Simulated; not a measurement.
The cell is a free-standing honeycomb monolayer of LaP; cell and atoms were relaxed with r2SCAN. The sheet's in-plane cell has a = 4.820 Å, b = 4.820 Å (γ = 120.0°), and its outermost atoms lie 0.00 Å apart along the normal. La is surrounded by 3 P at 2.78 Å; P is surrounded by 3 La at 2.78 Å.

```yaml
crystal:
  lattice:
    - [4.82032, 0.00000, 0.00000]
    - [-2.41016, 4.17452, 0.00000]
    - [0.00000, 0.00000, 24.60000]
  atoms:
    - { symbol: La, position: [0.33333, 0.66667, 0.33331] }
    - { symbol: P, position: [0.66667, 0.33333, 0.33336] }
```
The sheet repeats along a and b alone.

The questions ask for values computed with a PAW code on this geometry. Simulation only: non-magnetic, and no claim that this is the phase found in nature.

Problem. What gap does r2SCAN give, and where are the band edges?

Solution. With r2SCAN the valence top lies at K and the conduction bottom at Γ, 1.58 eV higher; the smallest vertical gap, at K, is 1.71 eV.

Problem. Estimate the gap with PBE+SOC on 6×6×1.

Solution. PBE+SOC gives an indirect gap of 1.10 eV, from K to Γ; the least direct gap is 1.33 eV at K. Spin-orbit coupling itself accounts for -0.11 eV. The gap differs by -0.48 eV from r2SCAN's.

Problem. What does HSE06 give for the gap (6×6×1 mesh)?

Solution. The HSE06 gap is indirect, 1.94 eV (K to Γ), below the direct gap of 2.13 eV at K. The gap differs by +0.36 eV from r2SCAN's.

Problem. How does the gap change from r2SCAN to HSE06+SOC (6×6×1)?

Solution. With HSE06+SOC the valence top lies at K and the conduction bottom at Γ, 1.83 eV higher; the smallest vertical gap, at K, is 1.96 eV. Spin-orbit coupling itself accounts for -0.11 eV. The gap differs by +0.25 eV from r2SCAN's.

Problem. Order these levels by the gap that they give, smallest first.
A. PBE
B. PBE0
C. r2SCAN
D. LDA
E. HSE06
F. r2SCANh

Solution. D (1.13 eV), A (1.20 eV), C (1.58 eV), E (1.94 eV), F (2.08 eV), B (2.65 eV).

Only the levels marked +SOC include spin-orbit coupling.

Set aside, since their points miss a band edge that the other levels read or their mesh is too coarse: Hartree-Fock.

Timing: 10 timed runs behind this (inputs of 2 atoms) needed 3 to 64 s of wall time each (median 9 s), on 2 threads of AMD EPYC 7R13 (Zen 3), plus one NVIDIA H100 GPU for 7 of the runs. For example: LDA single point, 3 s on 2 threads; PBE band structure, 5.2 s on 2 threads; r2SCAN single point, 8.6 s on 2 threads; PBE relaxation, 9.5 s on one NVIDIA H100 GPU, with 2 threads; HSE06 single point, 44 s on one NVIDIA H100 GPU, with 2 threads; r2SCANh single point, 48 s on one NVIDIA H100 GPU, with 2 threads. This isn't a like-for-like benchmark. The hosts were shared, and the program was a development build.
